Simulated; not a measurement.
The guess for Zr4Si3 was proposed by analogy with related compounds (I-43d, No. 220). Its size is a guess.

Space group I-43d (No. 220). a = 7.550 Å, b = 7.550 Å, c = 7.550 Å, α = 90.00°, β = 90.00°, γ = 90.00°
| atom | site | symmetry | x | y | z |
| --- | --- | --- | --- | --- | --- |
| Zr | 16c | .3. | 0.1800 | 0.6800 | 0.8200 |
| Si | 12a | -4.. | 0.0000 | 0.2500 | 0.3750 |

These are results of DFT PBE, scalar-relativistic, plane waves, PAW, not measurements. Cutoff 420 eV, Gaussian smearing, Γ-centred meshes. Cell and atoms relax first on a coarse mesh, the cell is then made exact in the group found at 0.06 to 0.08 Å, and last on a converged mesh; the steps can't lower the symmetry of their start. No spin polarisation.

A guess keeps its type if space group and coordination stay and the shape of the cell changes little (axis ratios within about 15 %, angles within 6°); the volume may change.

Task: Does this structure survive the relaxation?

Result: It keeps its type. The symmetry stays I-43d (No. 220). The volume per atom grows by 24.5 %, from 15.4 to 19.1 Å³. The shortest distance goes from 2.51 Å (Zr–Si) to 2.68 Å (Zr–Si). Counting neighbours within 15 % of an atom's shortest distance, the start has Si 8, Zr 6 and the end Si 8, Zr 6.

Energies over the elements count from the elements' standard structures at the same level, with no fitted energy shifts.

Task: At what energy does it end?

Result: −0.79 eV/atom. Whether it is stable depends on the other phases of the system, which aren't compared here.

The last run used a 6×6×6 mesh for its 14-atom cell and Gaussian smearing of 0.10 eV. A later test with randomly moved atoms came back to the same energy, though modes that don't fit the test's cell weren't probed.

Wall-clock times with 14 atoms in the input, where recorded: PBE single point, 35 s; PBE cell relaxation (2 runs), 26 to 93 s each. They ran on one thread of Intel Xeon Platinum 8488C (Sapphire Rapids). Launch command: `dft run input.yaml --threads 1 --pin off --max-ram 2560MiB --backend cpu --events-out ev --progress --plain --runs-dir out`. Each time covers all that its run computed. The hosts were shared, so the times are rough. The program was a development build.
